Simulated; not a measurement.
# Stability checks on a candidate for TiRh

It was reached by relaxing an invented guess, and it needn't be the stable form of this composition.

Method: DFT PBE, scalar-relativistic, plane waves, PAW. Plane waves to 420 eV, an 18×18×18 mesh through Γ for the 2-atom cell and 0.10 eV Gaussian smearing; no spin polarisation.

```cif
data_structure
_symmetry_space_group_name_H-M 'Pm-3m'
_symmetry_Int_Tables_number 221
_cell_length_a 3.1096
_cell_length_b 3.1096
_cell_length_c 3.1096
_cell_angle_alpha 90.000
_cell_angle_beta 90.000
_cell_angle_gamma 90.000
_cell_volume 30.07
loop_
_atom_site_label
_atom_site_type_symbol
_atom_site_symmetry_multiplicity
_atom_site_Wyckoff_symbol
_atom_site_fract_x
_atom_site_fract_y
_atom_site_fract_z
_atom_site_occupancy
Ti1 Ti 1 b 0.50000 0.50000 0.50000 1
Rh1 Rh 1 a 0.00000 0.00000 0.00000 1
```

Energies over the elements count from the elements' standard structures at the same level, with no fitted energy shifts.

Task: These tests were run: energy against the elements; phonons at Γ; elastic tensor. What do they show?

Result:

| test | result |
| --- | --- |
| energy against the elements | −0.72 eV/atom |
| phonons at Γ | lowest optical mode 177 cm⁻¹ |
| elastic tensor | least eigenvalue -41 GPa |

It fails one test: elastic tensor. So it isn't even a local minimum.

The run for the phonons used an 18×18×18 k mesh and Fermi–Dirac smearing of 0.15 eV. The run for the elastic tensor used an 18×18×18 k mesh and Fermi–Dirac smearing of 0.15 eV. Another cell of TiRh relaxed alike, in P4/mmm, lies 19 meV/atom lower, so this cell isn't the stable form at this level.

Wall time of the runs, where recorded: PBE single point (2 runs, 2 atoms), 1.5 to 6.9 s each; PBE cell relaxation (3 runs, 2 atoms), 8.7 s to 2.7 min each; PBE phonon run, 2.7 min; PBE elastic-constant run (2 atoms), 5.9 min. They ran on one thread of Intel Xeon at 2.5 GHz (Skylake/Cascade Lake). This isn't a like-for-like benchmark. The hosts were shared, so the times are rough. The program was a development build.
